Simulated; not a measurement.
The calculation used DFT PBE, scalar-relativistic, plane waves, PAW. Settings: cutoff 420 eV, Γ-centred meshes spaced at most about 0.3 Å⁻¹ (2π included), Gaussian smearing. No spin polarisation.

These are static total energies at zero pressure.

Two relaxed structures of MgZn₂TeSe₂:

A. Space group I-4m2 (No. 119), tetragonal, a = 4.233 Å, c = 17.840 Å. Mg is surrounded by 4 Se at 2.59 Å; Zn is surrounded by 2 Se at 2.52 Å and 2 Te at 2.64 Å; Te has 4 Zn at 2.64 Å; Se has 2 Zn at 2.52 Å and 2 Mg at 2.59 Å.

B. Space group Cmc2_1 (No. 36), orthorhombic, a = 12.775 Å, b = 7.308 Å, c = 6.859 Å. Mg has 2 Se at 2.60 Å and 2 Te at 2.81 Å; Zn has 3 Se at 2.49–2.50 Å and 1 Te at 2.67 Å; Te is surrounded by 2 Zn at 2.67 Å and 2 Mg at 2.81 Å; around Se lie 3 Zn at 2.49–2.50 Å and 1 Mg at 2.60 Å.

Question: Which would you expect to be lower, and how large is the difference?

Answer: A is lower, by 22 meV/atom. A has space group I-4m2 (No. 119), 26.6 Å³/atom and a gap of 1.20 eV on its mesh; B has space group Cmc2_1 (No. 36), 26.7 Å³/atom and a gap of 1.61 eV. Both come from invented guesses.

These runs have no spin–orbit coupling, which can matter for Te. Kohn–Sham gaps at this level usually fall short of measured ones. The missing spin–orbit coupling can work the other way here. Cells relaxed within their symmetry can be saddle points.
